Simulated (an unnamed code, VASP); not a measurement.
Two plane-wave programs on Fe

```xyz
2
Lattice="0.0000 2.4696 2.4696 2.4696 0.0000 2.4696 2.4696 2.4696 0.0000" Properties=species:S:1:pos:R:3 pbc="T T T"
Fe    0.6174    0.6174    0.6174
Fe    4.3219    4.3219    4.3219
```

Alike in both runs: task single point; functional LDA; k mesh 13 × 13 × 13; occupations fermi-dirac, width 0.1 eV; no spin polarisation.

|  | VASP | unnamed code |
| --- | --- | --- |
| version | VASP 6.6.1 | unnamed code |
| potentials or method | VASP PAW LDA potentials, release 64 (Fe) | plane waves (420 eV) with PAW, scalar-relativistic |
| plane-wave cutoff (eV) | 520 | 420 |
| valence electrons in the cell | 16 | 32 |

The unnamed code gave:

* pressure (GPa): -16.7

Q: Estimate VASP's values.

A: Pressure (GPa): -17.6.

The two sets of potentials don't hold the same shells in valence. The unnamed code warned: «pseudo_functional_mismatch».

Caveats: so large a pressure means that the cell lies far from this level's equilibrium, or that cutoff or potentials fall short (VASP); the run has no spin polarisation. Spin polarisation is off, so any magnetic state and its effect on volume and gap are missing.

Time and hardware:

|  | VASP | unnamed code |
| --- | --- | --- |
| wall time | not given | 1.8 s |
| run on | 1 core | 2 threads |
| processor | Intel Xeon 6975P-C (Granite Rapids) | Arm Neoverse V1 |
| launch command | `mpirun -np 1 vasp_std > vasp.out` | not recorded |

Each time is that of a single run on a shared host, so it is rough. A time includes anything else that the run computed. The unnamed code was a development build.
